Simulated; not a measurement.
Method: DFT PBE, scalar-relativistic, plane waves, PAW. Settings: cutoff 420 eV, Γ-centred meshes spaced at most about 0.3 Å⁻¹, and about 0.25 Å⁻¹ or finer for metals (2π included), Gaussian smearing. No spin polarisation.

Each guess is relaxed in cell and atoms at zero pressure, on a coarse mesh first where it starts far from rest and then on a converged one. The steps can't lower the symmetry of the start, but it can rise. Energies are static (0 K, no zero-point motion).

Two unrelaxed guesses for CdTeS4:

A.

```
Cd Te S
1.0
     0.00000    4.28439    4.28439
     4.28439    0.00000    4.28439
     4.28439    4.28439    0.00000
Cd Te S
1 1 4
Direct
  0.00000 0.00000 0.00000
  0.75000 0.75000 0.75000
  0.87511 0.37496 0.37496
  0.37496 0.37496 0.37496
  0.37496 0.87511 0.37496
  0.37496 0.37496 0.87511
```

B.

```
Cd Te S
1.0
    -3.12834    3.12834    4.27922
     3.12834   -3.12834    4.27922
     3.12834    3.12834   -4.27922
Cd Te S
1 1 4
Direct
  0.00000 0.00000 0.00000
  0.50000 0.50000 0.00000
  0.50000 0.50000 0.50000
  0.00000 0.00000 0.50000
  0.50000 0.00000 0.00000
  0.00000 0.50000 0.00000
```

Problem. Which guess leads to the lower structure, and by how much?

Solution. B ends lower, by 0.44 eV/atom. A: F-43m at 26.2 Å³/atom → F-43m at 20.0 Å³/atom; B: I4/mmm at 27.9 Å³/atom → I4/mmm at 22.5 Å³/atom. Counting S or Te atoms around Cd (for each partner element, those within 1.25 times its shortest distance or 1.15 times the sum of covalent radii, where it is the nearest in units of that sum or under 1.3; the shortest distance is added where it exceeds 1.18 times the sum of covalent radii), the end of A has Cd 16 from 3.2 Å and the end of B has Cd 8. End of A. Conventional cell: a = 7.830 Å. Around Cd lie 12 S at 3.23 Å and 4 Te at 3.39 Å; Te has 12 S at 3.27 Å and 4 Cd at 3.39 Å; around S lie 3 S at 2.56 Å, 3 S at 2.97 Å, 3 Cd at 3.23 Å and 3 Te at 3.27 Å. End of B. Conventional cell: a = 6.011 Å, c = 7.468 Å. Cd is surrounded by 8 S at 2.83 Å; Te is surrounded by 8 S at 2.83 Å; around S lie 2 Cd at 2.83 Å, 2 Te at 2.83 Å and 4 S at 3.01 Å.

Ends held by symmetry can be saddle points. Neither end is the lowest form computed: that has space group P-6m2 (No. 187) and lies 136 meV/atom below the better end. Even the lowest of the cells shown lies +0.38 eV/atom against the elements. Spin–orbit coupling, which can matter for Te, is left out. Some types were kept out of the candidates beforehand, so the set may lack a known form.
